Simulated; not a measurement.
# Li: pressure and energy above lowest point as volume per atom varies

All results are calculated (development build). Equation of state of a cubic crystal from periodic Kohn-Sham density functional theory without spin; pressure corrected for the finite basis.

Cell of the first row (space group Fm-3m, No. 225):
```
cell vectors (Å)
   0.0000     2.1179     2.1179
   2.1179     0.0000     2.1179
   2.1179     2.1179     0.0000
atoms (fractions of the cell vectors)
Li  0.00000  0.00000  0.00000
```

Settings of every row: formula Li; structure type fcc; functional PBE; spin treatment none; k mesh 22x22x22; occupation method fermi-dirac; occupation width 0.061225619 eV; wave cutoff 700 eV; datasets soft-1 PAW; density cutoff ratio 4.

Limits: a cubic model structure, not a phase known at ambient conditions; the SCF threshold is loose for a stress in some rows.

```
row  volume per atom (Å³)  pressure (GPa)  energy above lowest point (meV/atom)
  1                    19           0.942                                  3.39
  2                19.404           0.598                                  1.45
  3                19.809               ?                                     ?
  4                20.213          -0.006                                     0
  5                20.617          -0.271                                  0.35
  6                21.426          -0.736                                  2.93
```

Question: what pressure and energy above lowest point should row 3 give?

Worked fit of pressure. Take u = (V_r/V)^(2/3) − 1 with V_r = 20.213 Å³ an atom, which is twice the finite (Eulerian) strain; such expansions in the strain, on which the Birch-Murnaghan equation of state is built, carry the rest volume and the bulk modulus. The shown rows have u = 0.04212, 0.02761, 0, -0.01311, -0.03811. Least squares give pressure = −0.0062 + 20.743 × u + 41.89 × u² GPa; a straight line predicts inner rows, each left out in turn, worse (root mean square 0.032 against 0.00046 GPa). All shown rows lie on it to the printed digit. The pressure vanishes at u = 0.0003, or V = 20.2 Å³ an atom, and there the bulk modulus at fixed shape and fractions is B = −V dP/dV = (2/3)(1 + u) dP/du = 13.8 GPa. The withheld row has u = 0.01355, so the fit gives −0.0062 + 20.743 × (0.01355) + 41.89 × (0.01355)² = 0.283 GPa.

The calculation gave 0.283 GPa. The fit meets it to the printed digit.

Worked fit of energy above lowest point. Take u = (V_r/V)^(2/3) − 1 with V_r = 20.213 Å³ an atom, which is twice the finite (Eulerian) strain; such expansions in the strain, on which the Birch-Murnaghan equation of state is built, carry the rest volume and the bulk modulus. The shown rows have u = 0.04212, 0.02761, 0, -0.01311, -0.03811. Least squares give energy above lowest point = −0.003 − 2 × u + 1964 × u² meV/atom; a straight line predicts inner rows, each left out in turn, worse (root mean square 1.5 against 0.015 meV/atom). The rows lie off it by -0.01, 0.01, 0.00, -0.01, 0.00. Its lowest point lies at u = 0.0005, or V = 20.2 Å³ an atom, and the curvature there gives the bulk modulus at fixed shape and fractions, B = (4/9)(1 + u)² E″(u)/V = 13.9 GPa. The withheld row has u = 0.01355, so the fit gives −0.003 − 2 × (0.01355) + 1964 × (0.01355)² = 0.33 meV/atom.

The calculation gave 0.34 meV/atom. The fit lies 0.01 meV/atom (0.29 % of the column's range) below it, one unit of the last digit.
